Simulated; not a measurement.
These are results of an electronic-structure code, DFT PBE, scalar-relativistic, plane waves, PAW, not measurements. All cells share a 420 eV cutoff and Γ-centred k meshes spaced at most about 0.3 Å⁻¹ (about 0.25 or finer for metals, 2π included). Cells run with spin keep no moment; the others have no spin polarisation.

These are static total energies at zero pressure.

Two forms of MoF were relaxed alike.

1.

```cif
data_structure
_symmetry_space_group_name_H-M 'P-6m2'
_symmetry_Int_Tables_number 187
_cell_length_a 2.6648
_cell_length_b 2.6648
_cell_length_c 4.0381
_cell_angle_alpha 90.000
_cell_angle_beta 90.000
_cell_angle_gamma 120.000
_cell_volume 24.83
loop_
_atom_site_label
_atom_site_type_symbol
_atom_site_symmetry_multiplicity
_atom_site_Wyckoff_symbol
_atom_site_fract_x
_atom_site_fract_y
_atom_site_fract_z
_atom_site_occupancy
Mo1 Mo 1 f 0.66667 0.33333 0.50000 1
F1 F 1 a 0.00000 0.00000 0.00000 1
```

2.

```cif
data_structure
_symmetry_space_group_name_H-M 'R-3m:H'
_symmetry_Int_Tables_number 166
_cell_length_a 2.6737
_cell_length_b 2.6737
_cell_length_c 12.1727
_cell_angle_alpha 90.000
_cell_angle_beta 90.000
_cell_angle_gamma 120.000
_cell_volume 75.36
loop_
_atom_site_label
_atom_site_type_symbol
_atom_site_symmetry_multiplicity
_atom_site_Wyckoff_symbol
_atom_site_fract_x
_atom_site_fract_y
_atom_site_fract_z
_atom_site_occupancy
Mo1 Mo 3 a 0.00000 0.00000 0.00000 1
F1 F 3 b 0.66667 0.33333 0.83333 1
```

Question: Which would you expect to be lower, and how large is the difference?

Answer: Cell 1 is lower, by 44 meV/atom. Cell 1 has space group P-6m2 (No. 187), 12.4 Å³/atom and no gap on its mesh; cell 2 has space group R-3m (No. 166), 12.6 Å³/atom and no gap. In cell 1, Mo is surrounded by 6 F at 2.54 Å and 6 Mo at 2.66 Å; F has 6 Mo at 2.54 Å and 6 F at 2.66 Å. In cell 2, Mo has 6 F at 2.55 Å and 6 Mo at 2.67 Å; around F lie 6 Mo at 2.55 Å and 6 F at 2.67 Å. Both come from invented guesses.

In P-6m2 an odd number of electrons in the primitive cell allows no gap without spin; a larger cell or a magnetic state could open one. Cells relaxed within their symmetry can be saddle points.
